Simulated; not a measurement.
An input (plane waves, PAW) for RbLuSe₂ in the NaFeO2-type structure that has something wrong with it:

```yaml
crystal:
  lattice:
    - [2.084423676099, 1.203442570501, 7.9764471708]
    - [-2.084423676099, 1.203442570501, 7.9764471708]
    - [0.0, -2.406885141002, 7.9764471708]
  atoms:
    - { symbol: Rb, position: [0.5, 0.5, 0.5] }
    - { symbol: Lu, position: [0.0, 0.0, 0.0] }
    - { symbol: Se, position: [0.269151541, 0.269151541, 0.269151541] }
    - { symbol: Se, position: [0.730848459, 0.730848459, 0.730848459] }
basis:
  ecutwfc: 420
  ecutrho_ratio: 4
kpoints:
  mp_grid: { grid: [1, 1, 1] }
hamiltonian:
  xc: pbe
scf:
  occupations: { method: gaussian, width: 0.05 }
  max_iter: 75
output:
  forces: true
  stress: true
```

Launched as:
```sh
dft run input.yaml --threads 2 --pin off --max-ram 2662MiB --backend cpu --events-out ev --progress --plain --runs-dir out
```

Task: What is wrong with it?

Result: One k-point for a small cell. Against the sound input: kpoints.mp_grid.grid: [10, 10, 10] → [1, 1, 1] (the cap on iterations is only a precaution).

What the program printed:

SCF trace (energy estimate counted from the last row):
```tsv
iteration	ΔE (eV)	density residual (eV)
1	-0.166	1.26e0
2	0.020	4.46e-1
3	2.3e-03	4.33e-2
4	3.2e-03	1.18e-2
5	-2.9e-04	3.82e-3
6	3.0e-04	9.96e-4
7	4.7e-05	2.02e-4
8	5.0e-06	2.12e-5
9	1.0e-06	1.82e-6
10	0.000	1.61e-7
11	0.000	5.05e-8
```

```
SCF 1 converged in 11 iterations: F = -28937.677491 eV  dr2 = 5.05e-8
SCF converged after 11 iterations
Free energy (F): -28937.677491 eV
E sigma→0 (E₀):  -28937.677491 eV
Fermi energy:    9.290324 eV
--- Forces (eV/Å), atoms counted from 1 ---
  atom   1  Rb     0.00000000     0.00000000     0.00000000
  atom   2  Lu     0.00000000     0.00000000     0.00000000
  atom   3  Se     0.00000000     0.00000000     1.67327867
  atom   4  Se     0.00000000     0.00000000    -1.67327867
--- Stress (GPa, compression-positive) ---
       19.024987       0.000000       0.000000
        0.000000      19.024987       0.000000
        0.000000       0.000000      -2.814091
  P = ⅓ Tr σ = 11.7453 GPa (117.453 kbar)
```

The run converged all the same; its pressure of 12 GPa shows the fault against the sound run's. Its energy lies 1746 meV/atom from the sound one. Cost: 0.47 s on 2 threads of Intel(R) Xeon(R) 6975P-C (Granite Rapids), with other jobs on the host, peak memory 0.38 GiB. The run before the change (PBE, 420 eV, 10×10×10 mesh) gave:

```tsv
run	P (GPa)	gap on the mesh (eV)	cell moment (μB)	largest force component (eV/Å)
sound	0.0	1.99	–	0.002
spoiled	11.7	2.19	–	1.673
```

The start was a prototype's sites filled with these elements; the Crystallography Open Database holds the compound in this structure.

Of that run: Kohn–Sham gaps of semilocal functionals lie under measured ones, often by a third or more.
